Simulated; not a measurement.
## AgI: electron density at the nuclei under pressure

```yaml
crystal:
  lattice:
    - [0.00000, 3.07888, 3.07888]
    - [3.07888, 0.00000, 3.07888]
    - [3.07888, 3.07888, 0.00000]
  atoms:
    - { symbol: Ag, position: [0.00000, 0.00000, 0.00000] }
    - { symbol: I, position: [0.50000, 0.50000, 0.50000] }
```

Atom numbers follow the list: Ag1, I2.

The structure comes from a relaxation in the same program, started in the rocksalt type, and has space group Fm-3m. Whether it is a known phase or the ground state wasn't checked.

No spin–orbit coupling, which matters for the heavy atoms here.

Computed with an electronic-structure code, DFT, PBE, all-electron PAW with datasets made for the crystal, scalar-relativistic.

Settings: a Γ-centred 11×11×11 k mesh, Fermi–Dirac smearing of 0.08 eV, cutoff 240 eV (chosen by the program for this cell), no spin polarisation.

The contact density is the mean electron density over the nuclear volume; its changes set Mössbauer isomer shifts. Changes below are taken from the unscaled cell, where it is 948363 e/Å³ at Ag1, 1.60375e+06 e/Å³ at I2.

The datasets are made afresh for each cell, so very small changes are uncertain. Scalar relativity leaves out the p1/2 density at heavy nuclei.

Tabulate the changes with volume.


| V/V(cell) | P (GPa) | Δρ(0) Ag1 (e/Å³) | Δρ(0) I2 (e/Å³) |
| --- | --- | --- | --- |
| 0.9405 | 2.5 | 4.68 | -0.12 |
| 1.0000 | 0.0 | 0.00 | 0.00 |
| 1.0600 | -1.7 | -4.09 | -0.01 |

Run times: 3 timed runs behind this (inputs of 2 atoms) took 6.6 to 12 s of wall time each, on one thread of Arm Neoverse V2. Launch command: `dft run input.yaml --threads 1 --pin off --max-ram 2048MiB --backend cpu --events-out ev --progress --plain --runs-dir out`. The hosts were shared with other jobs. The program was a development build.
